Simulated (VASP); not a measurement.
Input of a VASP 6.6.1 run:

INCAR

```
SYSTEM = ZnCdTe2
ALGO = Normal
EDIFF = 1E-6
ENCUT = 520
GGA = PS
ISIF = 2
ISMEAR = 0
LASPH = .True.
LCHARG = .False.
LREAL = .False.
LWAVE = .False.
NELM = 100
PREC = Accurate
SIGMA = 0.02
```

KPOINTS

```
k-points
0
Gamma
  9 9 9
  0 0 0
```

Contents of POSCAR:

```
ZnCdTe2
1.0
    0.0000000000      3.1688640600     -3.1688640600
   -3.1688640600      3.1688640600      0.0000000000
    3.1688640600      6.3377281200      3.1688640600
Cd Zn Te
1 1 2
Direct
    0.2500000000      0.2500000000      0.2500000000
    0.7500000000      0.7500000000      0.7500000000
    0.6250000000      0.6250000000      0.1250000000
    0.1250000000      0.1250000000      0.6250000000
```

KPOINTS_OPT

```
path GLB1,BZGX,QFP1Z,LP
20
line-mode
reciprocal
 0.0000000000  0.0000000000  0.0000000000  G
 0.0000000000 -0.5000000000  0.0000000000  L

 0.0000000000 -0.5000000000  0.0000000000  L
 0.3750000000 -0.3125000000  0.1875000000  B1

 0.3125000000 -0.3125000000  0.5000000000  B
 0.0000000000  0.0000000000  0.5000000000  Z

 0.0000000000  0.0000000000  0.5000000000  Z
 0.0000000000  0.0000000000  0.0000000000  G

 0.0000000000  0.0000000000  0.0000000000  G
 0.3437500000 -0.3437500000  0.0000000000  X

 0.3437500000 -0.3125000000  0.3437500000  Q
 0.5000000000  0.0000000000  0.5000000000  F

 0.5000000000  0.0000000000  0.5000000000  F
 0.4687500000  0.0000000000  0.6562500000  P1

 0.4687500000  0.0000000000  0.6562500000  P1
 0.0000000000  0.0000000000  0.5000000000  Z

 0.0000000000 -0.5000000000  0.0000000000  L
 0.0000000000 -0.4687500000  0.3437500000  P
```

Potentials or basis: VASP PAW PBE potentials, release 64 (Cd, Zn, Te).

The run is started by

```sh
$ cat potpaw_PBE.64/Cd/POTCAR potpaw_PBE.64/Zn/POTCAR potpaw_PBE.64/Te/POTCAR > POTCAR
$ mpirun -np 1 vasp_std > vasp.out
```

Task: What does it give for the band gap on the k mesh?

Result: 0.69 eV, direct.

Task: What does it give for the pressure?

Result: -0.6 GPa.

Levels at the corners of the path, in eV from the valence-band top:
```tsv
point	band 14	band 15	band 16	band 17	band 18	band 19	band 20	band 21	band 22
Γ	-0.84	-0.84	-0.01	0.00	0.00	0.69	1.73	4.42	4.43
L	-4.34	-2.28	-2.22	-1.52	-1.43	2.59	3.02	4.31	4.72
L	-4.34	-2.28	-2.22	-1.52	-1.43	2.59	3.02	4.31	4.72
B1	-4.44	-2.67	-2.63	-1.54	-1.51	2.85	3.18	4.81	5.10
B	-4.44	-2.67	-2.63	-1.54	-1.51	2.85	3.18	4.81	5.10
Z	-2.88	-0.57	-0.57	-0.36	-0.36	1.66	2.16	4.86	4.86
Z	-2.88	-0.57	-0.57	-0.36	-0.36	1.66	2.16	4.86	4.86
Γ	-0.84	-0.84	-0.01	0.00	0.00	0.69	1.73	4.42	4.43
Γ	-0.84	-0.84	-0.01	0.00	0.00	0.69	1.73	4.42	4.43
X	-4.42	-2.83	-2.52	-1.63	-1.47	2.78	3.56	4.53	5.11
Q	-4.42	-2.83	-2.52	-1.63	-1.47	2.78	3.56	4.53	5.11
F	-4.60	-1.98	-1.98	-0.83	-0.83	1.59	2.43	2.48	5.06
F	-4.60	-1.98	-1.98	-0.83	-0.83	1.59	2.43	2.48	5.06
P1	-4.45	-2.02	-1.90	-1.28	-0.92	2.01	2.51	2.76	4.82
P1	-4.45	-2.02	-1.90	-1.28	-0.92	2.01	2.51	2.76	4.82
Z	-2.88	-0.57	-0.57	-0.36	-0.36	1.66	2.16	4.86	4.86
L	-4.34	-2.28	-2.22	-1.52	-1.43	2.59	3.02	4.31	4.72
P	-4.45	-2.02	-1.90	-1.28	-0.92	2.01	2.51	2.76	4.82
```

Caveat: the PAW data sets were made with another functional, which shifts forces and pressure a little; spin-orbit coupling is left out, which moves the levels of the heavy elements.

Cost: the PBEsol band structure behind this (4 atoms in its input) took 3.9 min of wall time on one MPI rank of Intel Xeon 6975P-C (Granite Rapids). The host was shared with other jobs.
